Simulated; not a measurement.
# Kick test of a cell of Sr3SnO

It was reached by relaxing an invented guess, and it needn't be the stable form of this composition.

The calculation used DFT PBE, scalar-relativistic, plane waves, PAW. Settings: cutoff 420 eV, Γ-centred mesh 6×6×6 on the computed 10-atom cell, Gaussian smearing of 0.02 eV; no spin polarisation.

The cell below (10 atoms, space group P6_3/mmc (No. 194)) is relaxed within its symmetry.

```
CELL_PARAMETERS angstrom
7.32653 0.00000 0.00000
-3.66326 6.34496 0.00000
0.00000 0.00000 6.12354
ATOMIC_POSITIONS crystal
Sr 0.67830 0.83915 0.25000
Sr 0.16085 0.32170 0.25000
Sr 0.83915 0.16085 0.75000
Sr 0.83915 0.67830 0.75000
Sr 0.16085 0.83915 0.25000
Sr 0.32170 0.16085 0.75000
Sn 0.33333 0.66667 0.75000
Sn 0.66667 0.33333 0.25000
O 0.00000 0.00000 0.00000
O 0.00000 0.00000 0.50000
```

For the test it was strained at random (σ = 1.5 % a component), the atoms were moved at random (σ = 0.10 Å), and all was relaxed again on a coarse 2×3×3 mesh (in the run’s order of axes) with 0.10 eV smearing, with no symmetry imposed.

Question: Does it come back?

Answer: It returns, within 1 meV/atom of the unmoved cell on that mesh and with the same symmetry when read at 0.1 Å (P-1 at 0.01 Å, so small strains and shifts remain). No instability shows in this cell; modes of other wave vectors, which need another repeat, aren't tested.

Wall times with 10 atoms in the input, where recorded: PBE single point, 3.7 s; PBE cell relaxation (2 runs), 65 to 76 s each. They ran on one thread of Intel Xeon 6975P-C (Granite Rapids). The times give a sense of scale, and aren't a controlled comparison. The hosts were shared with other jobs. The program was a development build.
